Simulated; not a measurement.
# TaN, a known structure type with other elements, at an estimated volume

```xyz
2
Lattice="0.0000 2.1986 2.1986 2.1986 0.0000 2.1986 2.1986 2.1986 0.0000" Properties=species:S:1:pos:R:3 pbc="T T T"
Ta    2.1986    2.1986    2.1986
N     0.0000    0.0000    0.0000
```

Level: PBE, spin-orbit coupling; 420 eV; 10×10×10 Γ-centred mesh; methfessel-paxton occupations (width 0.0478 eV); the program, fixed geometry.

The state carries no moments; the state need not be the lowest.

**Formation energy.** -0.82 eV an atom against the elements' usual phases (free molecules for gases, crystals otherwise, with no correction for O₂ or N₂), so it is bound against them; other compounds may still compete. Relaxing would lower it.
**Electronic structure.** It is a metal, with about 0.66 states/eV a cell as the mean within 0.25 eV of the Fermi level, mostly Ta d (76 %) and N p (19 %).
**Stress.** The pressure is 4.4 GPa (compression positive), so with the atoms held at these fractions the cell would first expand.
**Forces.** The forces vanish by the symmetry of the sites.

Origin: a known structure type with other elements, at an estimated volume, so it need not be a known compound.

Run time: the run behind this (2 atoms in its input) took 11 s (wall time) on 2 threads (processor not recorded). The program was a development build.
